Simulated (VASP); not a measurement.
# TiTe (F-43m) in VASP: further runs

The runs below take TiTe through single point, with PBE+U.

All numbers are computed with VASP 6.6.1; they aren't measurements. Logs are shortened: lines on timing, memory, paths and dates and some standing lists are left out, and cuts for length are marked.

### Step 1. The crystal as given

The structure is cubic, space group F-43m (No. 216). Conventional cell: a = 6.621 Å, b = 6.621 Å, c = 6.621 Å, α = 90.00°, β = 90.00°, γ = 90.00°. Ti (site symmetry -43m) is surrounded by 4 Te at 2.87 Å. Te (site symmetry -43m) has 4 Ti at 2.87 Å as nearest neighbours.

The cell comes from a database or a generator and needn't be the stable form of this composition.

### Step 2. Single point, PBE+U, collinear spin, ferromagnetic start

INCAR

```
SYSTEM = TiTe
PREC = Accurate
ENCUT = 520
EDIFF = 1E-6
ISMEAR = 0
SIGMA = 0.05
LREAL = .False.
LASPH = .True.
NELM = 60
ALGO = Normal
ISIF = 2
LWAVE = .False.
LCHARG = .False.
ISPIN = 2
MAGMOM = 1 0
LORBIT = 11
LMAXMIX = 4
LDAU = .True.
LDAUTYPE = 2
LDAUL = 2 -1
LDAUU = 6 0
LDAUJ = 0 0
LDAUPRINT = 1
GGA = PE
NBANDS = 20
```

KPOINTS

```
regular mesh
0
Gamma
  5 5 5
  0 0 0
```

POSCAR

```
TiTe
1.0
    0.0000000000      3.3105989600      3.3105989600
    3.3105989600      0.0000000000      3.3105989600
    3.3105989600      3.3105989600      0.0000000000
Ti Te
1 1
Direct
    0.0000000000      0.0000000000      0.0000000000
    0.2500000000      0.2500000000      0.2500000000
```

Potentials or basis: VASP PAW PBE potentials, release 64 (Ti_sv, Te).

Launch:

```
$ cat potpaw_PBE.64/Ti_sv/POTCAR potpaw_PBE.64/Te/POTCAR > POTCAR
$ mpirun -np 1 vasp_std > vasp.out
```

OUTCAR:

```text
SYSTEM = TiTe
   PREC = Accurate
   ENCUT = 520
   EDIFF = 1E-6
   ISMEAR = 0
   LREAL = .False.
   LASPH = .True.
   NELM = 60
   ISIF = 2
   ISPIN = 2
   LORBIT = 11
   GGA = PE

 ion  position               nearest neighbor table
   1  0.000  0.000  0.000-   2 2.87   2 2.87   2 2.87   2 2.87
   2  0.250  0.250  0.250-   1 2.87   1 2.87   1 2.87   1 2.87

  LATTYP: Found a face centered cubic cell.
 ALAT       =     6.6211979200

  Lattice vectors:

 A1 = (   0.0000000000,   3.3105989600,   3.3105989600)
 A2 = (   3.3105989600,   0.0000000000,   3.3105989600)
 A3 = (   3.3105989600,   3.3105989600,   0.0000000000)

Analysis of symmetry for initial positions (statically):
=====================================================================
 Subroutine PRICEL returns:
 Original cell was already a primitive cell.

 Routine SETGRP: Setting up the symmetry group for a
 face centered cubic supercell.

 Subroutine GETGRP returns: Found 24 space group operations
 (whereof 24 operations were pure point group operations)
 out of a pool of 48 trial point group operations.

The static configuration has the point symmetry T_d .

Analysis of symmetry for dynamics (positions and initial velocities):
=====================================================================
 Subroutine PRICEL returns:
 Original cell was already a primitive cell.

 Routine SETGRP: Setting up the symmetry group for a
 face centered cubic supercell.

 Subroutine GETGRP returns: Found 24 space group operations
 (whereof 24 operations were pure point group operations)
 out of a pool of 48 trial point group operations.

The dynamic configuration has the point symmetry T_d .

Analysis of structural, dynamic, and magnetic symmetry:
=====================================================================
 Subroutine PRICEL returns:
 Original cell was already a primitive cell.

 Routine SETGRP: Setting up the symmetry group for a
 face centered cubic supercell.

 Subroutine GETGRP returns: Found 24 space group operations
 (whereof 24 operations were pure point group operations)
 out of a pool of 48 trial point group operations.

The overall configuration has the point symmetry T_d .

 Subroutine INISYM returns: Found 24 space group operations
 (whereof 24 operations are pure point group operations),
 and found     1 'primitive' translations

----------------------------------------------------------------------------------------

                                     Primitive cell

  volume of cell :      72.5688

  direct lattice vectors                    reciprocal lattice vectors
     0.000000000  3.310598960  3.310598960    -0.151030072  0.151030072  0.151030072
     3.310598960  0.000000000  3.310598960     0.151030072 -0.151030072  0.151030072
     3.310598960  3.310598960  0.000000000     0.151030072  0.151030072 -0.151030072

  length of vectors
     4.681893949  4.681893949  4.681893949     0.261591759  0.261591759  0.261591759

  position of ions in fractional coordinates (direct lattice)
     0.000000000  0.000000000  0.000000000
     0.250000000  0.250000000  0.250000000

  ion indices of the primitive-cell ions
   primitive index   ion index
                 1           1
                 2           2

----------------------------------------------------------------------------------------

 KPOINTS: regular mesh

Automatic generation of k-mesh.
 Grid dimensions read from file:
 generate k-points for:    5    5    5

[... 55 lines left out ...]
   ISYM   =      2    0-nonsym 1-usesym 2-fastsym
   POTIM  = 0.5000    time-step for ionic-motion
   TEBEG  =    0.0;   TEEND  =   0.0 temperature during run
   PSTRESS=    0.0 pullay stress
   NELECT =      18.0000    total number of electrons
   NUPDOWN=      -1.0000    fix difference up-down
   EMIN   =  10.00;   EMAX   =-10.00  energy-range for DOS
   EFERMI =   0.00;   METHOD = LEGACY
   ISMEAR =     0;   SIGMA  =   0.05  broadening in eV -4-tet -1-fermi 0-gaus
   EFERMI_NEDOS =   21; number of points for ismear=-14 and -15
   IALGO  =     38    algorithm
   IMIX   =      4    mixing-type and parameters
     AMIX     =   0.40;   BMIX     =  1.00
     AMIX_MAG =   1.60;   BMIX_MAG =  1.00
  volume/ion in A,a.u.               =      36.28       244.86
  Fermi-wavevector in a.u.,A,eV,Ry     =   1.028606  1.943784 14.395379  1.058030
  Thomas-Fermi vector in A             =   2.162611
   LORBIT       =     11    0 simple, 1 ext, 2 COOP (PROOUT), +10 PAW based schemes
 LDA+U is selected, type is set to LDAUTYPE =  2
   angular momentum for each species LDAUL =     2   -1
   U (eV)           for each species LDAUU =   6.0  0.0
   J (eV)           for each species LDAUJ =   0.0  0.0
   GGA     = PE    functional components
   LHFCALC =     F    Hartree Fock is set to
   AEXX    =    0.0000 exact exchange contribution
   IVDW    =     0    specifies the selected vdW correction
   LEPSILON=     F    determine dielectric tensor
   LRPA    =     F    only Hartree local field effects (RPA)
 spin polarized calculation
 Gauss-broadening in eV      SIGMA  =   0.05
  energy-cutoff  :      520.00
  volume of cell :       72.57
 maximum number of plane-waves:      1980
   NGX = 17   NGY = 17   NGZ = 17

atom =   1  type =  1  l = 2

 onsite density matrix

spin component  1

  0.0455 -0.0000 -0.0000  0.0000  0.0000
 -0.0000  0.0455  0.0000  0.0000  0.0000
 -0.0000  0.0000  0.8439  0.0000  0.0000
  0.0000  0.0000  0.0000  0.0455  0.0000
  0.0000  0.0000  0.0000  0.0000  0.8439

spin component  2

  0.0326 -0.0000 -0.0000  0.0000  0.0000
 -0.0000  0.0326  0.0000  0.0000 -0.0000
 -0.0000  0.0000  0.0076  0.0000  0.0000
  0.0000  0.0000  0.0000  0.0326  0.0000
  0.0000 -0.0000  0.0000  0.0000  0.0076

 occupancies and eigenvectors

  o =  0.0076  v =  0.0000  0.0000  0.0000  0.0000  0.0000  0.0000 -0.0000  0.1534 -0.0000 -0.9882      0.0000  0.0000  0.0000  0.0000  0.0000  0.0000  0.0000  0.0000  0.0000  0.0000
  o =  0.0076  v =  0.0000  0.0000  0.0000  0.0000  0.0000  0.0000  0.0000  0.9882 -0.0000  0.1534      0.0000  0.0000  0.0000  0.0000  0.0000  0.0000  0.0000  0.0000  0.0000  0.0000
  o =  0.0326  v =  0.0000  0.0000  0.0000  0.0000  0.0000  0.0000  0.9998 -0.0000 -0.0198  0.0000      0.0000  0.0000  0.0000  0.0000  0.0000  0.0000  0.0000  0.0000  0.0000  0.0000
  o =  0.0326  v =  0.0000  0.0000  0.0000  0.0000  0.0000  0.0000  0.0198  0.0000  0.9998 -0.0000      0.0000  0.0000  0.0000  0.0000  0.0000  0.0000  0.0000  0.0000  0.0000  0.0000
  o =  0.0326  v =  0.0000  0.0000  0.0000  0.0000  0.0000  1.0000  0.0000  0.0000  0.0000  0.0000      0.0000  0.0000  0.0000  0.0000  0.0000  0.0000  0.0000  0.0000  0.0000  0.0000
  o =  0.0455  v =  1.0000  0.0000  0.0000  0.0000  0.0000  0.0000  0.0000  0.0000  0.0000  0.0000      0.0000  0.0000  0.0000  0.0000  0.0000  0.0000  0.0000  0.0000  0.0000  0.0000
  o =  0.0455  v =  0.0000 -0.9945 -0.0000 -0.1049  0.0000  0.0000  0.0000  0.0000  0.0000  0.0000      0.0000  0.0000  0.0000  0.0000  0.0000  0.0000  0.0000  0.0000  0.0000  0.0000
  o =  0.0455  v =  0.0000 -0.1049  0.0000  0.9945 -0.0000  0.0000  0.0000  0.0000  0.0000  0.0000      0.0000  0.0000  0.0000  0.0000  0.0000  0.0000  0.0000  0.0000  0.0000  0.0000
  o =  0.8439  v =  0.0000 -0.0000 -0.9958  0.0000  0.0918  0.0000  0.0000  0.0000  0.0000  0.0000      0.0000  0.0000  0.0000  0.0000  0.0000  0.0000  0.0000  0.0000  0.0000  0.0000
  o =  0.8439  v =  0.0000 -0.0000  0.0918  0.0000  0.9958  0.0000  0.0000  0.0000  0.0000  0.0000      0.0000  0.0000  0.0000  0.0000  0.0000  0.0000  0.0000  0.0000  0.0000  0.0000

 number of electron      17.9999997 magnetization       1.9994545

 Free energy of the ion-electron system (eV)
  ---------------------------------------------------
  ext. energy  EPLUGINS =         0.00000000
  ---------------------------------------------------
  free energy    TOTEN  =        -9.03785689 eV

  energy without entropy =       -9.03785689  energy(sigma->0) =       -9.03785689

 E-fermi :   2.9581     XC(G=0):  -8.0961

 val. band max:        2.7391724799   @ k =  -0.4000   0.4000   0.2000
 cond. band min:       5.0589540049   @ k =  -0.4000   0.4000   0.0000
 fundamental gap:      2.3197815250
 Fermi energy:         2.9580504909

 spin component 1

 k-point     1 :       0.0000    0.0000    0.0000
  band No.  band energies     occupation
      1     -53.6901      1.00000
      2     -29.9933      1.00000
      3     -29.9932      1.00000
      4     -29.9931      1.00000
      5      -7.2434      1.00000
      6       1.9525      1.00000
[... 206 lines left out ...]
      6       0.2231      1.00000
[... 12 lines left out ...]
     19      13.6508      0.00000
     20      15.0945      0.00000
 Fermi energy:         2.9580504909

 spin component 2

 k-point     1 :       0.0000    0.0000    0.0000
  band No.  band energies     occupation
      1     -52.0653      1.00000
      2     -28.3729      1.00000
      3     -28.3729      1.00000
      4     -28.3729      1.00000
      5      -7.2134      1.00000
      6       2.1628      1.00000
[... 219 lines left out ...]
     19      14.3864      0.00000
     20      15.3305      0.00000

------------------------ aborting loop because EDIFF is reached ----------------------------------------

  FORCE on cell =-STRESS in cart. coord.  units (eV):
  Direction    XX          YY          ZZ          XY          YZ          ZX
  --------------------------------------------------------------------------------------
  -------------------------------------------------------------------------------------
  Total        1.1424581      1.1424581      1.1424581      0.0000000      0.0000000      0.0000000
  in kB       25.2232563     25.2232563     25.2232563      0.0000000      0.0000000      0.0000000
  external PRESSURE =      25.2232563 kB  Pullay stress =       0.0000000 kB

 VOLUME and BASIS-vectors are now :
 -----------------------------------------------------------------------------
  energy-cutoff  :      520.00
  volume of cell :       72.57
      direct lattice vectors                 reciprocal lattice vectors
     0.000000000  3.310598960  3.310598960    -0.151030072  0.151030072  0.151030072
     3.310598960  0.000000000  3.310598960     0.151030072 -0.151030072  0.151030072
     3.310598960  3.310598960  0.000000000     0.151030072  0.151030072 -0.151030072

 POSITION                                       TOTAL-FORCE (eV/Angst)
 -----------------------------------------------------------------------------------
      0.00000      0.00000      0.00000         0.000000      0.000000      0.000000
      1.65530      1.65530      1.65530        -0.000000     -0.000000     -0.000000
 -----------------------------------------------------------------------------------
    total drift:                                0.000000      0.000000      0.000000

  FREE ENERGIE OF THE ION-ELECTRON SYSTEM (eV)
  ---------------------------------------------------
  free  energy   TOTEN  =        -9.0378568872 eV

  energy  without entropy=       -9.0378568872  energy(sigma->0) =       -9.03785689

 total charge

# of ion       s       p       d       tot
------------------------------------------
    1        2.145   6.043   1.923  10.111
    2        1.331   2.181   0.014   3.526
--------------------------------------------------
tot          3.476   8.224   1.937  13.637

 magnetization (x)

# of ion       s       p       d       tot
------------------------------------------
    1        0.021   0.014   1.702   1.737
    2       -0.005  -0.040   0.009  -0.036
--------------------------------------------------
tot          0.017  -0.026   1.710   1.701
```

It took 1.8 min on 1 thread of Intel Xeon Platinum 8375C at 2.90GHz (Ice Lake), shared host; peak memory 0.24 GiB.

Results:

```
Free energy                                           : -9.0379 eV
Pressure                                              : 2.5 GPa
Band gap on the k mesh                                : 2.32 eV, indirect (least direct gap 2.50 eV)
Net moment                                            : 2.00 μB per cell
Site moments                                          : Ti +1.74; Te -0.04 μB
Valence electrons inside the program's atomic spheres : Ti 10.11; Te 3.53
```

Eigenvalues of the final occupation matrices:
```csv
site,spin,trace,eigenvalues
site 1 d,1,1.82,0.05 0.05 0.05 0.84 0.84
site 1 d,2,0.11,0.01 0.01 0.03 0.03 0.03
```

Caveat: spin-orbit coupling is left out, which moves the levels of the heavy elements; an odd mesh through Γ misses points on the zone boundary, where band edges often lie; the U is typed as a test and isn't derived for this compound.

### Step 3. Single point, PBE+U, collinear spin, antiferromagnetic start

INCAR

```
  PREC = Accurate
  ENCUT = 520
  EDIFF = 1E-7
  ISMEAR = 0
  SIGMA = 0.05
  LREAL = F
  LASPH = T
  NELM = 60
  ALGO = Normal
  ISIF = 2
  LWAVE = F
  LCHARG = T
  ISPIN = 2
  MAGMOM = 1 -1 0 0
  LORBIT = 11
  LMAXMIX = 4
  LDAU = T
  LDAUTYPE = 2
  LDAUL = 2 -1
  LDAUU = 6 0
  LDAUJ = 0 0
  LDAUPRINT = 1
  GGA = PE
  LELF = T
  LVHAR = T
```

KPOINTS

```
regular mesh
0
Gamma
  5 5 5
```

POSCAR

```
TiTe
1.0
    0.0000000000      3.3105989600      3.3105989600
    3.3105989600      0.0000000000      3.3105989600
    6.6211979200      6.6211979200      0.0000000000
Ti Te
2 2
Direct
    0.0000000000      0.0000000000      0.0000000000
    0.0000000000      0.0000000000      0.5000000000
    0.2500000000      0.2500000000      0.1250000000
    0.2500000000      0.2500000000      0.6250000000
```

Potentials or basis: VASP PAW PBE potentials, release 64 (Ti_sv, Te).

Launch:

```
$ cat potpaw_PBE.64/Ti_sv/POTCAR potpaw_PBE.64/Te/POTCAR > POTCAR
$ mpirun -np 1 vasp_std > vasp.out
```

Run time: 5.9 min. Hardware: 1 thread of Intel Xeon Platinum 8375C at 2.90GHz (Ice Lake), shared host; peak memory 0.39 GiB.

The run converged. Its results:

```yaml
Free_energy: -18.0506 eV
Pressure: 2.6 GPa
Band_gap_on_the_k_mesh: 2.35 eV
Net_moment: 0.00 μB per cell
Site_moments: Ti +1.73, -1.73; Te -0.02, +0.02 μB
Valence_electrons_inside_the_program's_atomic_spheres: Ti 10.11; Te 3.53
```

Levels at points of the mesh, in eV from the valence-band top:
Spin up:
```csv
k point,band 16,band 17,band 18,band 19,band 20,band 21
"(0.00, 0.00, 0.00)",-0.65,-0.20,-0.20,2.67,3.44,4.70
```
Spin down:
```csv
k point,band 16,band 17,band 18,band 19,band 20,band 21
"(0.00, 0.00, 0.00)",-0.65,-0.20,-0.20,2.67,3.44,4.70
```

Eigenvalues of the final occupation matrices:
| site | spin | trace | eigenvalues |
| --- | --- | --- | --- |
| site 1 d | 1 | 1.82 | 0.04 0.04 0.04 0.85 0.85 |
| site 1 d | 2 | 0.12 | 0.01 0.01 0.03 0.03 0.03 |
| site 2 d | 1 | 0.12 | 0.01 0.01 0.03 0.03 0.03 |
| site 2 d | 2 | 1.82 | 0.04 0.04 0.04 0.85 0.85 |

Caveat: spin-orbit coupling is left out, which moves the levels of the heavy elements; an odd mesh through Γ misses points on the zone boundary, where band edges often lie; the U is typed as a test and isn't derived for this compound.

### Step 4. Single point, PBE+U, collinear spin, random start

INCAR

```
SYSTEM = TiTe
ALGO = Normal
EDIFF = 1E-6
ENCUT = 520
GGA = PE
ISIF = 2
ISMEAR = 0
ISPIN = 2
LASPH = .TRUE.
LCHARG = .FALSE.
LDAU = .TRUE.
LDAUJ = 0 0
LDAUL = 2 -1
LDAUPRINT = 1
LDAUTYPE = 2
LDAUU = 6 0
LMAXMIX = 4
LORBIT = 11
LREAL = .FALSE.
LWAVE = .FALSE.
MAGMOM = -1.04 0
NELM = 100
PREC = Accurate
SIGMA = 0.05
```

KPOINTS

```
k-points
0
G
  5 5 5
  0 0 0
```

POSCAR

```
TiTe
1.0
    0.0000000000      3.3105989600      3.3105989600
    3.3105989600      0.0000000000      3.3105989600
    3.3105989600      3.3105989600      0.0000000000
Ti Te
1 1
Direct
    0.0000000000      0.0000000000      0.0000000000
    0.2500000000      0.2500000000      0.2500000000
```

Potentials or basis: VASP PAW PBE potentials, release 64 (Ti_sv, Te).

Launch:

```
$ cat potpaw_PBE.64/Ti_sv/POTCAR potpaw_PBE.64/Te/POTCAR > POTCAR
$ mpirun -np 1 vasp_std > vasp.out
```

OUTCAR:

```text
SYSTEM = TiTe
   EDIFF = 1E-6
   ENCUT = 520
   GGA = PE
   ISIF = 2
   ISMEAR = 0
   ISPIN = 2
   LASPH = .TRUE.
   LORBIT = 11
   LREAL = .FALSE.
   NELM = 100
   PREC = Accurate

 ion  position               nearest neighbor table
   1  0.000  0.000  0.000-   2 2.87   2 2.87   2 2.87   2 2.87
   2  0.250  0.250  0.250-   1 2.87   1 2.87   1 2.87   1 2.87

  LATTYP: Found a face centered cubic cell.
 ALAT       =     6.6211979200

  Lattice vectors:

 A1 = (   0.0000000000,   3.3105989600,   3.3105989600)
 A2 = (   3.3105989600,   0.0000000000,   3.3105989600)
 A3 = (   3.3105989600,   3.3105989600,   0.0000000000)
[... 573 lines left out ...]

 VOLUME and BASIS-vectors are now :
 -----------------------------------------------------------------------------
  energy-cutoff  :      520.00
  volume of cell :       72.57
      direct lattice vectors                 reciprocal lattice vectors
     0.000000000  3.310598960  3.310598960    -0.151030072  0.151030072  0.151030072
     3.310598960  0.000000000  3.310598960     0.151030072 -0.151030072  0.151030072
     3.310598960  3.310598960  0.000000000     0.151030072  0.151030072 -0.151030072

 POSITION                                       TOTAL-FORCE (eV/Angst)
 -----------------------------------------------------------------------------------
      0.00000      0.00000      0.00000         0.000000      0.000000      0.000000
      1.65530      1.65530      1.65530        -0.000000     -0.000000     -0.000000
 -----------------------------------------------------------------------------------
    total drift:                                0.000000      0.000000      0.000000

  FREE ENERGIE OF THE ION-ELECTRON SYSTEM (eV)
  ---------------------------------------------------
  free  energy   TOTEN  =        -9.0378407812 eV

  energy  without entropy=       -9.0378407812  energy(sigma->0) =       -9.03784078

 total charge

# of ion       s       p       d       tot
------------------------------------------
    1        2.145   6.043   1.923  10.111
    2        1.331   2.181   0.014   3.526
--------------------------------------------------
tot          3.476   8.223   1.937  13.637

 magnetization (x)

# of ion       s       p       d       tot
------------------------------------------
    1       -0.021  -0.014  -1.702  -1.737
    2        0.005   0.040  -0.009   0.036
--------------------------------------------------
tot         -0.017   0.026  -1.710  -1.701
```

OSZICAR:

```text
N       E                     dE             d eps       ncg     rms          rms(c)
DAV:   1     0.130043601381E+03    0.13004E+03   -0.82857E+03   560   0.115E+03
[... 11 lines left out ...]
DAV:  13    -0.892442405375E+01   -0.98268E-01   -0.53171E-02   722   0.206E+00    0.126E+00
DAV:  14    -0.903580400512E+01   -0.11138E+00   -0.16979E-01   710   0.327E+00    0.205E-01
DAV:  15    -0.903716863890E+01   -0.13646E-02   -0.10984E-02   658   0.789E-01    0.195E-01
DAV:  16    -0.903712211254E+01    0.46526E-04   -0.50800E-04   694   0.177E-01    0.148E-01
DAV:  17    -0.903776313570E+01   -0.64102E-03   -0.11526E-03   710   0.298E-01    0.988E-02
DAV:  18    -0.903784127826E+01   -0.78143E-04   -0.17944E-04   626   0.112E-01    0.267E-02
DAV:  19    -0.903784078124E+01    0.49703E-06   -0.98511E-06   844   0.238E-02
   1 F= -.90378408E+01 E0= -.90378408E+01  d E =-.178103E-16  mag=    -2.0002
```

It took 49 s on 1 thread of Intel Xeon Platinum 8375C at 2.90GHz (Ice Lake), shared host; peak memory 0.24 GiB.

Results:

```yaml
Free_energy: -9.0378 eV
Pressure: 2.6 GPa
Band_gap_on_the_k_mesh: 2.31 eV, indirect (least direct gap 2.50 eV)
Net_moment: -2.00 μB per cell
Site_moments: Ti -1.74; Te +0.04 μB
Valence_electrons_inside_the_program's_atomic_spheres: Ti 10.11; Te 3.53
```

Eigenvalues of the final occupation matrices:
| site | spin | trace | eigenvalues |
| --- | --- | --- | --- |
| site 1 d | 1 | 0.11 | 0.01 0.01 0.03 0.03 0.03 |
| site 1 d | 2 | 1.82 | 0.05 0.05 0.05 0.84 0.84 |

Caveat: spin-orbit coupling is left out, which moves the levels of the heavy elements; an odd mesh through Γ misses points on the zone boundary, where band edges often lie; the U is typed as a test and isn't derived for this compound.

(Continued in part 2 of 2.)
